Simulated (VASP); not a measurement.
# Si2Ni in VASP: relaxation of the atoms with PBE

Aim: the relaxation of the atoms of Si2Ni with PBE.

Everything below comes from runs of VASP 6.6.1. Logs are shortened: lines on timing, memory, paths and dates and some standing lists are left out, and cuts for length are marked.

## Step 1: The slab as given

The cell holds a slab with vacuum, 9 atoms: a = 3.867 Å, b = 3.867 Å, c = 33.735 Å, α = 90.00°, β = 90.00°, γ = 120.00°.

The cell was built by a generator and needn't be a form met in nature.

## Step 2: Relaxation of the atoms, PBE

Contents of INCAR:

```
  PREC = Accurate
  ENCUT = 520
  EDIFF = 1E-7
  ISMEAR = 1
  SIGMA = 0.1
  LREAL = F
  LASPH = T
  NELM = 120
  ALGO = Fast
  ISIF = 2
  LWAVE = F
  LCHARG = F
  LDIPOL = T
  IDIPOL = 3
  DIPOL = 0.5 0.5 0.500
  GGA = PE
  IBRION = 2
  NSW = 90
  EDIFFG = -0.02
  KPAR = 2
```

Contents of KPOINTS:

```
regular mesh
0
Gamma
  10 10 1
```

Contents of POSCAR:

```
Si2Ni
1.0
    3.8668983000      0.0000000000      0.0000000000
   -1.9334491000      3.3488322000      0.0000000000
    0.0000000000      0.0000000000     33.7346125700
Si Ni
6 3
Direct
    0.6666670000      0.3333330000      0.3847858300
    0.0000000000      1.0000000000      0.4308739000
    0.3333340000      0.6666660000      0.4769589600
    0.6666670000      0.3333330000      0.5230440300
    0.0000000000      1.0000000000      0.5691291000
    0.3333340000      0.6666660000      0.6152141700
    0.3333340000      0.6666660000      0.4078283700
    0.0000000000      1.0000000000      0.4999985000
    0.6666670000      0.3333330000      0.5921716300
```

Potentials or basis: VASP PAW PBE potentials, release 64 (Si, Ni).

Run with:

```bash
> cat potpaw_PBE.64/Si/POTCAR potpaw_PBE.64/Ni/POTCAR > POTCAR
> mpirun -np 2 vasp_std > vasp.out
```

OUTCAR:

```text
PREC = Accurate
   ENCUT = 520
   EDIFF = 1E-7
   ISMEAR = 1
   LREAL = F
   LASPH = T
   NELM = 120
   ISIF = 2
   GGA = PE
   IBRION = 2
   NSW = 90
   EDIFFG = -0.02

 ion  position               nearest neighbor table
   1  0.667  0.333  0.385-   7 2.36   7 2.36   7 2.36   2 2.72   2 2.72   2 2.72
   2  0.000  0.000  0.431-   8 2.33   7 2.36   7 2.36   7 2.36   3 2.72   3 2.72   3 2.72   1 2.72
                             1 2.72   1 2.72
   3  0.333  0.667  0.477-   7 2.33   8 2.36   8 2.36   8 2.36   2 2.72   2 2.72   4 2.72   4 2.72
                             4 2.72   2 2.72
   4  0.667  0.333  0.523-   9 2.33   8 2.36   8 2.36   8 2.36   5 2.72   3 2.72   5 2.72   3 2.72
                             5 2.72   3 2.72
   5  0.000  0.000  0.569-   8 2.33   9 2.36   9 2.36   9 2.36   4 2.72   6 2.72   6 2.72   4 2.72
                             4 2.72   6 2.72
   6  0.333  0.667  0.615-   9 2.36   9 2.36   9 2.36   5 2.72   5 2.72   5 2.72
   7  0.333  0.667  0.408-   3 2.33   1 2.36   1 2.36   1 2.36   2 2.36   2 2.36   2 2.36
   8  0.000  0.000  0.500-   2 2.33   5 2.33   3 2.36   3 2.36   3 2.36   4 2.36   4 2.36   4 2.36

   9  0.667  0.333  0.592-   4 2.33   5 2.36   6 2.36   5 2.36   5 2.36   6 2.36   6 2.36

  LATTYP: Found a hexagonal cell.
 ALAT       =     3.8668983000
 C/A-ratio  =     8.7239461586

  Lattice vectors:

 A1 = (   3.8668983000,   0.0000000000,   0.0000000000)
 A2 = (  -1.9334491000,   3.3488322000,   0.0000000000)
 A3 = (   0.0000000000,   0.0000000000,  33.7346125700)

Analysis of symmetry for initial positions (statically):
=====================================================================
 Subroutine PRICEL returns:
 Original cell was already a primitive cell.

 Routine SETGRP: Setting up the symmetry group for a
 hexagonal supercell.

 Subroutine GETGRP returns: Found 12 space group operations
 (whereof 12 operations were pure point group operations)
 out of a pool of 24 trial point group operations.

The static configuration has the point symmetry D_3d.

Analysis of symmetry for dynamics (positions and initial velocities):
=====================================================================
 Subroutine PRICEL returns:
 Original cell was already a primitive cell.

 Routine SETGRP: Setting up the symmetry group for a
 hexagonal supercell.

 Subroutine GETGRP returns: Found 12 space group operations
 (whereof 12 operations were pure point group operations)
 out of a pool of 24 trial point group operations.

The dynamic configuration has the point symmetry D_3d.

 Subroutine INISYM returns: Found 12 space group operations
 (whereof 12 operations are pure point group operations),
 and found     1 'primitive' translations

----------------------------------------------------------------------------------------

                                     Primitive cell

  volume of cell :     436.8495

  direct lattice vectors                    reciprocal lattice vectors
     3.866898300  0.000000000  0.000000000     0.258605198  0.149305775  0.000000000
    -1.933449100  3.348832200  0.000000000     0.000000000  0.298611558  0.000000000
     0.000000000  0.000000000 33.734612570     0.000000000  0.000000000  0.029643145

  length of vectors
     3.866898300  3.866898308 33.734612570     0.298611558  0.298611558  0.029643145

  position of ions in fractional coordinates (direct lattice)
     0.666667000  0.333333000  0.384785830
     0.000000000  0.000000000  0.430873900
     0.333334000  0.666666000  0.476958960
     0.666667000  0.333333000  0.523044030
     0.000000000  0.000000000  0.569129100
     0.333334000  0.666666000  0.615214170
     0.333334000  0.666666000  0.407828370
     0.000000000  0.000000000  0.499998500
     0.666667000  0.333333000  0.592171630

  ion indices of the primitive-cell ions
   primitive index   ion index
                 1           1
                 2           2
                 3           3
                 4           4
                 5           5
                 6           6
                 7           7
                 8           8
[... 34 lines left out ...]
  0.400000  0.000000  0.000000      6.000000
  0.500000  0.000000  0.000000      3.000000
  0.100000  0.100000  0.000000      6.000000
  0.200000  0.100000  0.000000     12.000000
  0.300000  0.100000  0.000000     12.000000
  0.400000  0.100000  0.000000     12.000000
  0.200000  0.200000  0.000000      6.000000
  0.300000  0.200000  0.000000     12.000000
  0.400000  0.200000  0.000000      6.000000
  0.300000  0.300000  0.000000      6.000000
   k-points           NKPTS =     14   k-points in BZ     NKDIM =     14   number of bands    NBANDS=     32
   number of dos      NEDOS =    301   number of ions     NIONS =      9
   total plane-waves  NPLWV = 226800
   dimension x,y,z NGX =    30 NGY =   30 NGZ =  252
   dimension x,y,z NGXF=    60 NGYF=   60 NGZF=  504
   ions per type =               6   3
   NGX,Y,Z   is equivalent  to a cutoff of  12.90, 12.90, 12.42 a.u.
   NGXF,Y,Z  is equivalent  to a cutoff of  25.80, 25.80, 24.84 a.u.
 SYSTEM =  unknown system
   PREC   = accura    normal or accurate (medium, high low for compatibility)
   ISTART =      0    job   : 0-new  1-cont  2-samecut
   ICHARG =      2    charge: 1-file 2-atom 10-const
   ISPIN  =      1    spin polarized calculation?
   LNONCOLLINEAR =      F non collinear calculations
   LSORBIT =      F    spin-orbit coupling
   LASPH  =      T    aspherical Exc in radial PAW
   ENCUT  =  520.0 eV  38.22 Ry    6.18 a.u.   7.19  7.19 62.72*2*pi/ulx,y,z
   NELM   =    120;   NELMIN=  2; NELMDL= -5     # of ELM steps
   EDIFF  = 0.1E-06   stopping-criterion for ELM
   LREAL  =      F    real-space projection
   EDIFFG = -.2E-01   stopping-criterion for IOM
   NSW    =     90    number of steps for IOM
   IBRION =      2    ionic relax: 0-MD 1-quasi-New 2-CG
   NFREE  =      1    steps in history (QN), initial steepest desc. (CG)
   ISIF   =      2    stress and relaxation
   ISYM   =      2    0-nonsym 1-usesym 2-fastsym
   POTIM  = 0.5000    time-step for ionic-motion
   TEBEG  =    0.0;   TEEND  =   0.0 temperature during run
   PSTRESS=    0.0 pullay stress
   NELECT =      54.0000    total number of electrons
   NUPDOWN=      -1.0000    fix difference up-down
   EMIN   =  10.00;   EMAX   =-10.00  energy-range for DOS
   EFERMI =   0.00;   METHOD = LEGACY
   ISMEAR =     1;   SIGMA  =   0.10  broadening in eV -4-tet -1-fermi 0-gaus
   EFERMI_NEDOS =   21; number of points for ismear=-14 and -15
   IALGO  =     68    algorithm
   IMIX   =      4    mixing-type and parameters
     AMIX     =   0.40;   BMIX     =  1.00
     AMIX_MAG =   1.60;   BMIX_MAG =  1.00
  volume/ion in A,a.u.               =      48.54       327.56
  Fermi-wavevector in a.u.,A,eV,Ry     =   0.815509  1.541089  9.048623  0.665055
  Thomas-Fermi vector in A             =   1.925610
   LORBIT       =      0    0 simple, 1 ext, 2 COOP (PROOUT), +10 PAW based schemes
   GGA     = PE    functional components
   LHFCALC =     F    Hartree Fock is set to
   AEXX    =    0.0000 exact exchange contribution
   IVDW    =     0    specifies the selected vdW correction
   LEPSILON=     F    determine dielectric tensor
   LRPA    =     F    only Hartree local field effects (RPA)
 conjugate gradient relaxation of ions
 non-spin polarized calculation
 RMM-DIIS sequential band-by-band and
 Methfessel and Paxton  Order N= 1 SIGMA  =   0.10
  energy-cutoff  :      520.00
  volume of cell :      436.85
 maximum number of plane-waves:     11823
 NGX is ok and might be reduce to    30
   NGX = 15   NGY = 15   NGZ =125

--------------------------------------- Ionic step        1  -------------------------------------------

 number of electron      54.0000009 magnetization

 Free energy of the ion-electron system (eV)
  ---------------------------------------------------
  ext. energy  EPLUGINS =         0.00000000
  ---------------------------------------------------
  free energy    TOTEN  =       -50.36726290 eV

  energy without entropy =      -50.35996834  energy(sigma->0) =      -50.36483138

------------------------ aborting loop because EDIFF is reached ----------------------------------------

  FORCE on cell =-STRESS in cart. coord.  units (eV):
  Direction    XX          YY          ZZ          XY          YZ          ZX
  --------------------------------------------------------------------------------------
  -------------------------------------------------------------------------------------
  Total       -4.7233979     -4.7233980     -0.8068136     -0.0000001      0.0000000      0.0000000
  in kB      -17.3234048    -17.3234052     -2.9590474     -0.0000003      0.0000000      0.0000000
  external PRESSURE =     -12.5352858 kB  Pullay stress =       0.0000000 kB
[... 110 lines left out ...]
  FREE ENERGIE OF THE ION-ELECTRON SYSTEM (eV)
  ---------------------------------------------------
  free  energy   TOTEN  =       -50.4481038717 eV

  energy  without entropy=      -50.4429688121  energy(sigma->0) =      -50.44639219

[... ionic steps 4 to 9 ...]

--------------------------------------- Ionic step       10  -------------------------------------------

 number of electron      53.9999994 magnetization

------------------------ aborting loop because EDIFF is reached ----------------------------------------
[... 81 lines left out ...]
--------------------------------------- Ionic step       12  -------------------------------------------

 number of electron      53.9999991 magnetization

 dipolmoment           0.000000      0.000000     -0.000656 electrons x Angstroem

 Free energy of the ion-electron system (eV)
  ---------------------------------------------------
  ext. energy  EPLUGINS =         0.00000000
  ---------------------------------------------------
  free energy    TOTEN  =       -50.45965613 eV

  energy without entropy =      -50.45415211  energy(sigma->0) =      -50.45782146

 E-fermi :  -0.5090     XC(G=0):  -3.7229

 val. band max:       -0.5133492281   @ k =   0.1000   0.0000   0.0000
 cond. band min:      -0.4979959149   @ k =   0.3000   0.3000   0.0000
 fundamental gap:      0.0153533132
 Fermi energy:        -0.5090088973

 k-point     1 :       0.0000    0.0000    0.0000
  band No.  band energies     occupation
      1     -13.7483      2.00000
      2     -12.7987      2.00000
      3     -11.3379      2.00000
      4      -8.7467      2.00000
      5      -6.6903      2.00000
      6      -5.3957      2.00000
[... 479 lines left out ...]
     31       1.6056      0.00000
     32       2.0575      0.00000

------------------------ aborting loop because EDIFF is reached ----------------------------------------

 vacuum level on the upper side and lower side of the slab       (xc-potential included)        -0.021        -0.012

  FORCE on cell =-STRESS in cart. coord.  units (eV):
  Direction    XX          YY          ZZ          XY          YZ          ZX
  --------------------------------------------------------------------------------------
  -------------------------------------------------------------------------------------
  Total       -3.1784758     -3.1784759     -0.0544994     -0.0000000      0.0000000      0.0000000
  in kB      -11.6572909    -11.6572912     -0.1998804     -0.0000002      0.0000000      0.0000000
  external PRESSURE =      -7.8381542 kB  Pullay stress =       0.0000000 kB
[... 24 lines left out ...]
  FREE ENERGIE OF THE ION-ELECTRON SYSTEM (eV)
  ---------------------------------------------------
  free  energy   TOTEN  =       -50.4596561325 eV

  energy  without entropy=      -50.4541521128  energy(sigma->0) =      -50.45782146

 reached required accuracy - stopping structural energy minimisation

 vacuum level on the upper side and lower side of the slab         4.003         4.012
```

It took 31 min on 2 MPI ranks of Intel Xeon Platinum 8259CL at 2.50GHz (Skylake/Cascade Lake), shared host; peak memory 0.64 GiB.

Results:

| Quantity | Value |
| --- | --- |
| Free energy | -50.4597 eV |
| Energy gained by relaxing | 10.3 meV/atom |
| Ionic steps | 12 |
| Largest force after relaxing | 0.005 eV/Å |
| Band gap on the k mesh | none (metal or under the smearing width) |

Forces on the atoms (eV/Å):
```
Si   0.000  0.000 -0.003
Si   0.000  0.000  0.005
Si   0.000  0.000 -0.005
Si   0.000  0.000  0.005
Si   0.000  0.000 -0.005
Si   0.000  0.000  0.003
Ni   0.000  0.000  0.004
Ni   0.000  0.000  0.000
Ni   0.000  0.000 -0.004
```

Step by step:
| step | energy change (eV) | largest force (eV/Å) | pressure (GPa) |
| --- | --- | --- | --- |
| 1 | 0.0000 | 0.7014 | -1.25 |
| 2 | -0.0616 | 0.3598 | -1.17 |
| 3 | -0.0808 | 0.1904 | -1.07 |
| 4 | -0.0810 | 0.2027 | -1.06 |
| 5 | -0.0872 | 0.0919 | -1.02 |
| 6 | -0.0880 | 0.0789 | -0.99 |
| 7 | -0.0895 | 0.0551 | -0.96 |
| 8 | -0.0917 | 0.0484 | -0.86 |
| 9 | -0.0918 | 0.0459 | -0.83 |
| 10 | -0.0923 | 0.0224 | -0.79 |
| 11 | -0.0923 | 0.0242 | -0.79 |
| 12 | -0.0924 | 0.0050 | -0.78 |

Final structure:
```
CELL_PARAMETERS angstrom
3.86690 0.00000 0.00000
-1.93345 3.34883 0.00000
0.00000 0.00000 33.73461
ATOMIC_POSITIONS crystal
Si 0.66667 0.33333 0.38774
Si 0.00000 0.00000 0.42941
Si 0.33333 0.66667 0.47695
Si 0.66667 0.33333 0.52306
Si 0.00000 0.00000 0.57059
Si 0.33333 0.66667 0.61226
Ni 0.33333 0.66667 0.40817
Ni 0.00000 0.00000 0.50000
Ni 0.66667 0.33333 0.59183
```

Levels at points of the mesh, in eV from the Fermi level:
| k point | band 23 | band 24 | band 25 | band 26 | band 27 | band 28 | band 29 | band 30 | band 31 | band 32 |
| --- | --- | --- | --- | --- | --- | --- | --- | --- | --- | --- |
| (0.00, 0.00, 0.00) | -0.66 | 0.44 | 0.44 | 0.64 | 1.31 | 1.45 | 1.63 | 1.63 | 1.76 | 1.91 |
| (0.50, 0.00, 0.00) | -2.50 | -2.48 | -1.75 | -1.74 | -1.43 | 0.05 | 0.18 | 0.59 | 1.22 | 2.01 |

Spin polarisation is off, so any magnetic state and its effect on volume and gap are missing.
